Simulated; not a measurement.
The calculation used DFT PBE, scalar-relativistic, plane waves, PAW. Cutoff 420 eV, Γ-centred meshes of about 0.25 Å⁻¹ or finer for metals and 0.3 Å⁻¹ for insulators (2π included), Gaussian smearing. No spin polarisation.

Relaxed forms of Hg2H3F:

Cell 1.

Space group Amm2 (No. 38). a = 4.660 Å, b = 6.806 Å, c = 7.466 Å, α = 90.00°, β = 90.00°, γ = 90.00°
| atom | site | symmetry | x | y | z |
| --- | --- | --- | --- | --- | --- |
| Hg | 2a | mm2 | 0.0000 | 0.5000 | 0.5151 |
| Hg | 2b | mm2 | 0.5000 | 0.5000 | 0.0083 |
| H | 2a | mm2 | 0.0000 | 0.5000 | 0.7279 |
| H | 4e | m.. | 0.5000 | 0.7444 | 0.0029 |
| F | 2a | mm2 | 0.0000 | 0.5000 | 0.2430 |

Cell 2.

Space group P4mm (No. 99). a = 4.195 Å, b = 4.195 Å, c = 7.626 Å, α = 90.00°, β = 90.00°, γ = 90.00°
| atom | site | symmetry | x | y | z |
| --- | --- | --- | --- | --- | --- |
| Hg | 1a | 4mm | 0.0000 | 0.0000 | 0.0102 |
| Hg | 1b | 4mm | 0.5000 | 0.5000 | 0.2330 |
| H | 1b | 4mm | 0.5000 | 0.5000 | 0.6603 |
| H | 1b | 4mm | 0.5000 | 0.5000 | 0.7590 |
| H | 1a | 4mm | 0.0000 | 0.0000 | 0.6676 |
| F | 1a | 4mm | 0.0000 | 0.0000 | 0.5439 |

Cell 3.

Space group P4mm (No. 99). a = 3.249 Å, b = 3.249 Å, c = 12.971 Å, α = 90.00°, β = 90.00°, γ = 90.00°
```
atom  site  symmetry       x       y       z
  Hg    1a       4mm  0.0000  0.0000  0.8696
  Hg    1b       4mm  0.5000  0.5000  0.3371
   H    1a       4mm  0.0000  0.0000  0.6194
   H    1a       4mm  0.0000  0.0000  0.5615
   H    1b       4mm  0.5000  0.5000  0.0200
   F    1b       4mm  0.5000  0.5000  0.0924
```

Their energies and Kohn–Sham gaps, in order of energy:

```tsv
row	ΔE (meV/atom)	gap on mesh (eV)
a	0	2.55
b	29	none
c	268	3.05
```

Problem. Which row belongs to which cell?

Solution. Row a is cell 2, row b is cell 3, row c is cell 1. Counting H or Hg atoms around F (for each partner element, those within 1.25 times its shortest distance or 1.15 times the sum of covalent radii, where it is the nearest in units of that sum or under 1.3): cell 1 (Amm2, 19.7 Å³/atom) has F 1; cell 2 (P4mm, 22.4 Å³/atom) has F 1 and H–H pairs as short as in free H₂ molecules (shortest 0.75 Å); cell 3 (P4mm, 22.8 Å³/atom) has F 1 and H–H pairs as short as in free H₂ molecules (shortest 0.75 Å).

Gaps are read on each cell's k mesh and can be smaller between its points; Kohn–Sham gaps at this level usually fall short of measured ones, and a small gap can close altogether. For metals, differences of a few meV/atom aren't resolved. Weakly bound directions are ill-defined at this level, which has no dispersion term (Amm2, P4mm at 22.4 Å³/atom, P4mm at 22.8 Å³/atom), and this can change margins and order among such cells. These runs have no spin–orbit coupling, which can matter for Hg. With hydrogen, zero-point motion can shift such differences by 10 meV/atom or more. With atoms moved at random, cell 2 came back, yet its phonons dip to 11i cm⁻¹, so its stability is open. Other cells relaxed within their symmetry can be saddle points.

Wall times, where recorded: PBE cell relaxation (3 runs, 6 atoms), 17 s to 2.9 min each on one thread; PBE phonon run, 4.9 min on 3 threads. They ran on Intel Xeon Platinum 8488C (Sapphire Rapids). Launch command of the longest: `dft run input.yaml --threads 3 --pin off --max-ram 7680MiB --backend cpu --events-out ev --progress --plain --runs-dir out`. The times give a sense of scale, and aren't a controlled comparison. The hosts were shared, and the program was a development build.
